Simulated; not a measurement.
# Structures of ZrAs3: which is lowest?

Plane-wave DFT with scalar-relativistic PAW potentials, cutoff 420 eV, Γ-centred meshes chosen by cell and gap, Gaussian smearing with energies taken to zero width. Every cell was relaxed (cell and atoms) in a run of its own, within the symmetry of its start. Functional: PBE.

Relaxed structures (starts from databases or built by putting these elements on another compound's sites):
A. Pm-3n, 8 atoms in the computed cell, a = 5.334 Å; sites (symmetry × multiplicity) Zr m-3. × 2, As -4m.2 × 6; start: built
B. Pm-3m, 4 atoms in the computed cell, a = 4.257 Å; sites (symmetry × multiplicity) Zr m-3m × 1, As 4/mm.m × 3; start: built
C. I4/mmm, 4 atoms in the computed cell, a = 3.977 Å, c = 9.656 Å; sites (symmetry × multiplicity) Zr 4/mmm × 2, As -4m2 × 4 + 4/mmm × 2; start: built

Task: Rank them by energy. Could pressure change the order?

Result:
```csv
structure,group,E − E(lowest) (meV/atom),V (Å³/atom),gap on mesh (eV)
A,Pm-3n,0.0,18.97,0.00
C,I4/mmm,4.4,19.09,0.00
B,Pm-3m,153,19.28,0.00
```

A and C are level within the 5 meV/atom that separate runs leave open. The two lowest differ in volume by under 3 %, too little for a first-order estimate of what pressure does to that pair (other pairs aren't weighed here). Other structures may lie lower than all of these, and vibrations aren't counted.

Cost: 3 timed runs behind this (PBE cell relaxation; inputs of 4 to 8 atoms) needed 49 s to 4.3 min of wall time each, on one thread of Arm Neoverse V1 or Intel Xeon Platinum 8259CL (Skylake/Cascade Lake). Launch command: `dft run input.yaml --threads 1 --pin off --max-ram 2560MiB --backend cpu --events-out ev --progress --plain --runs-dir out`. The hosts were shared, so the times are rough. The program was a development build.
